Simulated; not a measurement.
Slab of CsCl CsAu (110), 1 layer

The slab is cut from the CsCl crystal, which needn't be the stable phase, as relaxed on PAW files (36.06 Å³/atom), with 16 Å of vacuum and a dipole correction:

```
Cs Au
1.0
     4.16248    0.00000    0.00000
     0.00000    5.88663    0.00000
     0.00000    0.00000   16.00000
Cs Au
1 1
Direct
  0.75000 0.25000 0.50000
  0.25000 0.75000 0.50000
```

Computed with an electronic-structure code; functional PBEsol, scalar-relativistic. Settings: a Γ-centred 9×6×1 k mesh, Fermi–Dirac smearing of 0.05 eV, no spin polarisation. Methods: LAPW: all electrons, basis error target 1 meV/atom; PAW: frozen-core files, cutoff 420 eV.

The bulk energy comes from a cell in the slab's orientation on a 9×6×6 mesh. The surface energy is (E(slab) − N·E(bulk))/2A at zero smearing, the mean of both faces; thin slabs carry quantum-size effects.

Spin–orbit coupling is left out, which matters for the heavy atoms. The PAW files were made under PBE. The cell is 1×1, so reconstructions are forbidden, and in slabs of four or five layers the relaxations can be far larger than at a real surface.

**Question.** As cut, the LAPW slab lies 0.642 eV above 2 atoms of bulk. What surface energy is that?

**Answer.** Over two faces of 24.50 Å² it is 13.1 meV/Å², and times 16.02 J/m² per eV/Å² that gives γ = 0.210 J/m².

| method | γ as cut (J/m²) |
| --- | --- |
| LAPW | 0.210 |

**Question.** Where do the band edges lie?

**Answer.** On the k mesh: gap 1.75 eV, valence top 4.07 eV below the vacuum level.

**Question.** What changes if relativity is switched off, at the same positions?

**Answer.** LAPW then gives: gap 0.52 eV, valence top 2.82 eV below the vacuum level.

**Question.** What changes if the vacuum is set to 7 Å?

**Answer.** LAPW then gives: gap 1.68 eV, valence top 4.16 eV below the vacuum level; PAW: gap 1.68 eV, valence top 4.10 eV below the vacuum level of the top face, vacuum step -0.03 eV. The program warns that the vacuum is too thin.

Cost: 7 timed runs behind this (inputs of 2 to 4 atoms) needed 3.8 to 31 s of wall time each (median 13 s), on one thread of Intel Xeon 6975P-C (Granite Rapids). Launch command: `dft run input.yaml --threads 1 --pin off --max-ram 3584MiB --backend cpu --events-out ev --progress --plain --runs-dir out`. The hosts were shared, and the program was a development build.
